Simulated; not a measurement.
## Forms of Zr3TiB4: one energy to predict

Computed with an electronic-structure code, DFT PBE, scalar-relativistic, plane waves, PAW. Settings: cutoff 420 eV, Γ-centred meshes spaced at most about 0.3 Å⁻¹, and about 0.25 Å⁻¹ or finer for metals (2π included), Gaussian smearing. No spin polarisation.

These are static total energies at zero pressure. Rows are sorted by volume; energies count from the lowest form computed. Coordination counts B atoms around Ti and Zr (those within 1.25 times the shortest such distance or 1.15 times the sum of covalent radii, 1.27 where that leaves under three; a plus sign parts nearer from farther groups; the shortest distance is added where it exceeds 1.18 times the sum of covalent radii; a slash parts the counts of unlike sites). The table shows 6 of 7 forms computed.

```csv
row,form,source,atoms,coordination,V (Å³/atom),gap on mesh (eV),ΔE (meV/atom)
1,Pmm2,invented,8,"Zr 6+1/7, Ti 6+1",12.8,0,43
2,Pm,invented,8,"Zr 6+1/7, Ti 6",12.9,0,?
3,P-6m2,invented,8,"Zr 6/8+12 from 4.5 Å, Ti 12",13.0,0,0
4,P-6m2,invented,8,"Zr 6/12, Ti 8+12 from 4.2 Å",13.1,0,21
5,Cmmm,invented,8,"Zr 6, Ti 6",14.0,0,397
6,P-4m2,invented,8,"Zr 4/2+4, Ti 4",14.4,0,584
```

The cell of row 2:

```yaml
crystal:
  lattice:
    - [4.95834, 0.00000, 0.00000]
    - [0.00000, 3.20366, 0.00000]
    - [-0.12416, 0.00000, 6.49187]
  atoms:
    - { symbol: Zr, position: [0.87634, 0.50000, 0.17075] }
    - { symbol: Zr, position: [0.63150, 0.50000, 0.68162] }
    - { symbol: Zr, position: [0.37567, 0.00000, 0.32496] }
    - { symbol: Ti, position: [0.13526, 0.00000, 0.81627] }
    - { symbol: B, position: [0.57029, 0.00000, 0.97121] }
    - { symbol: B, position: [0.39700, 0.50000, 0.02265] }
    - { symbol: B, position: [0.09583, 0.50000, 0.53505] }
    - { symbol: B, position: [0.91811, 0.00000, 0.47749] }
```

Task: How far above the lowest form does the open row lie?

Result: 43 meV/atom, which puts it above row 4 and level, within the accuracy, with row 1. Counting B atoms around Ti and Zr, row 2 has Zr 6+1/7, Ti 6 and the lowest form (row 3) has Zr 6/8+12 from 4.5 Å, Ti 12. Row 2 holds B–B chains (shortest 1.85 Å); the lowest form (row 3) holds B–B nets (shortest 1.80 Å).

An observed structure of this formula, if there is one, may be missing.

For metals, differences of a few meV/atom aren't resolved. Cells relaxed within their symmetry can be saddle points. Some structure types and database cells were kept out of the candidates from the start, so a known form may be missing.
